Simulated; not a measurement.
**Be started on an O site next to O started in the widest void in cubic perovskite KNbO3, 41 atoms, charge +2**

The calculation used an electronic-structure code, DFT, PBEsol, PAW, plane waves.

Command:

```sh
dft run in.yaml --threads 7 --pin off --max-ram 13300MiB --runs-dir r --events-out ev --progress --plain
```

The input less its lattice and atoms:

```yaml
crystal:
  symmetry: { detect: false }
kpoints:
  mp_grid: { grid: [1, 1, 1], shift: [0.25, 0.25, 0.25] }
hamiltonian:
  xc: pbesol
total_charge: 2
scf:
  occupations: { method: fermi_dirac, width: 0.01 }
relax:
  f_tol: 0.03
  max_steps: 80
  escape_saddle: false
  adjacent_minimum: "off"
output:
  forces: true
  eigenvalues: true
  populations: true
  charged_corrections: { epsilon: 150 }
```

Start:

```xyz
41
Lattice="7.9730 0.0000 0.0000 0.0000 7.9730 0.0000 0.0000 0.0000 7.9730" Properties=species:S:1:pos:R:3 pbc="T T T"
K     7.9604    0.0084    7.9430
K     0.0016    7.9405    4.0190
K     0.0400    3.9991    0.0169
K     7.9444    4.0242    4.0046
K     3.9711    0.0075    7.9614
K     3.9811    7.9394    3.9850
K     4.0169    3.9664    7.9428
K     3.9838    3.9699    3.9834
Nb    1.9781    1.9879    2.0206
Nb    1.9975    1.9935    6.0093
Nb    1.9979    5.9962    1.9779
Nb    2.0210    5.9979    5.9582
Nb    5.9919    1.9710    2.0129
Nb    6.0013    1.9976    5.9634
Nb    5.9819    5.9463    2.0172
Nb    5.9909    5.9782    5.9794
O     1.9970    2.0004    7.9542
O     1.9742    5.9783    0.0327
O     1.9764    5.9407    3.9835
O     5.9434    2.0092    7.9675
O     5.9694    1.9751    4.0010
O     5.9996    5.9832    0.0048
O     5.9979    5.9933    3.9914
O     7.9642    2.0036    1.9690
O     7.9701    2.0095    5.9674
O     0.0096    5.9490    2.0142
O     7.9543    5.9515    5.9835
O     3.9607    2.0042    2.0000
O     3.9992    1.9802    6.0164
O     3.9850    5.9860    2.0095
O     4.0099    5.9689    5.9739
O     1.9956    7.9720    1.9899
O     1.9695    7.9606    5.9697
O     1.9795    3.9958    1.9950
O     2.0142    3.9750    6.0421
O     5.9406    7.9714    2.0000
O     5.9470    0.0427    5.9850
O     5.9910    3.9615    2.0191
O     5.9751    3.9965    6.0218
O     0.0169    2.0118    3.9681
Be    1.9932    1.9713    3.9694
```

Steps:

| step | energy less the first (eV) | largest force component (eV/Å) |
| --- | --- | --- |
| start | 0.000 | 8.752 |
| 1 | -4.846 | 6.961 |
| 2 | -6.831 | 5.409 |
| 3 | -7.712 | 7.896 |
| 4 | -9.053 | 8.679 |
| 5 | -10.656 | 5.135 |
| 6 | -12.214 | 3.904 |
| 7 | -13.724 | 3.062 |
| 8 | -15.213 | 2.718 |
| 9 | -16.482 | 2.033 |
| 10 | -17.257 | 0.870 |
| 11 | -17.698 | 0.560 |
| 12 | -17.728 | 1.330 |
| 13 | -17.880 | 0.239 |
| 14 | -17.897 | 0.207 |
| 15 | -17.904 | 0.061 |
| 16 | -17.905 | 0.050 |
| 17 | -17.905 | 0.011 |

A structure on the way, about -6.83 eV from the start:

```xyz
41
Lattice="7.9730 0.0000 0.0000 0.0000 7.9730 0.0000 0.0000 0.0000 7.9730" Properties=species:S:1:pos:R:3 pbc="T T T"
K     7.9361    7.9429    7.9567
K     7.9259    7.7211    4.0122
K     0.0022    4.0285    0.0106
K     7.9171    4.2344    4.0040
K     4.0057    7.9541    7.9710
K     4.0446    7.8975    3.9851
K     4.0290    3.9968    7.9591
K     4.0396    4.0296    3.9861
Nb    1.9857    1.9980    1.8455
Nb    2.0062    2.0062    6.1648
Nb    1.9938    5.9838    1.9765
Nb    2.0131    5.9909    5.9548
Nb    5.9465    1.9719    2.0093
Nb    5.9542    1.9869    5.9696
Nb    5.9773    5.9553    2.0024
Nb    5.9928    5.9687    5.9980
O     1.9622    1.9925    0.0057
O     1.9870    5.9847    0.0187
O     1.9945    5.9547    3.9978
O     5.9697    2.0030    0.0252
O     5.9048    1.9863    3.9954
O     5.9904    5.9856    0.0110
O     5.9758    5.9895    3.9933
O     7.9667    1.9958    1.9378
O     7.9661    2.0027    5.9885
O     0.0097    5.9670    2.0006
O     0.0030    5.9632    5.9938
O     3.9188    2.0017    2.0031
O     3.9401    1.9824    5.9869
O     3.9740    5.9780    2.0071
O     3.9764    5.9761    5.9788
O     1.9840    0.0424    2.0341
O     1.9728    0.0262    5.9393
O     1.9816    3.9436    2.0308
O     2.0049    3.9436    5.9884
O     5.9530    0.0134    2.0003
O     5.9595    0.0271    5.9907
O     5.9783    3.9670    2.0179
O     5.9671    3.9841    6.0044
O     0.4098    1.9973    3.9318
Be    1.8733    1.9684    3.9908
```

End:

```
K Nb O Be
1.0
     7.97296    0.00000    0.00000
     0.00000    7.97296    0.00000
     0.00000    0.00000    7.97296
K Nb O Be
8 8 24 1
Direct
  0.98503 0.99281 0.00092
  0.99161 0.99436 0.50054
  0.98525 0.50748 0.00127
  0.99317 0.50553 0.50163
  0.49265 0.99054 0.00037
  0.50443 0.95656 0.50204
  0.48973 0.50999 0.00108
  0.49762 0.54132 0.50247
  0.22057 0.26001 0.24206
  0.22523 0.25953 0.76387
  0.24789 0.76216 0.25727
  0.24674 0.76163 0.76095
  0.73027 0.24100 0.23923
  0.73836 0.24245 0.73289
  0.75150 0.73903 0.25444
  0.75032 0.74036 0.75823
  0.27034 0.24554 0.00059
  0.23403 0.74744 0.99728
  0.23745 0.74695 0.49616
  0.70682 0.25235 0.00628
  0.76833 0.25175 0.50400
  0.73954 0.75163 0.99979
  0.74220 0.75045 0.49944
  0.98679 0.25044 0.23364
  0.98902 0.24967 0.77070
  0.98802 0.74867 0.24672
  0.98727 0.74864 0.74825
  0.48870 0.24942 0.31833
  0.48392 0.24888 0.68503
  0.48688 0.74975 0.24522
  0.48666 0.74920 0.75167
  0.23825 0.00082 0.24590
  0.23809 0.00011 0.74911
  0.23794 0.49402 0.24368
  0.23762 0.49403 0.75245
  0.73670 0.00427 0.25223
  0.73620 0.00494 0.75351
  0.73728 0.49965 0.25310
  0.73699 0.49885 0.75383
  0.22834 0.24738 0.49886
  0.42136 0.24660 0.50070
```

The calculation finished and met its thresholds.

Time: 90 s of wall time on 7 threads of a Neoverse-V2 processor, on a host shared with other runs; peak host memory 1.1 GiB.

Q: How much energy did the relaxation gain, and which atom moved most?

A: 17.90 eV in 17 steps, from a start with small random displacements (neighbours that lie too close to an added atom are first pushed off) (the gain also holds any tilting of the ideal host); atom 40 (O) moved 1.80 Å, the median atom 0.13 Å (drift of the whole cell removed).

The one k point has no symmetry partners, which can distort the end along one axis.
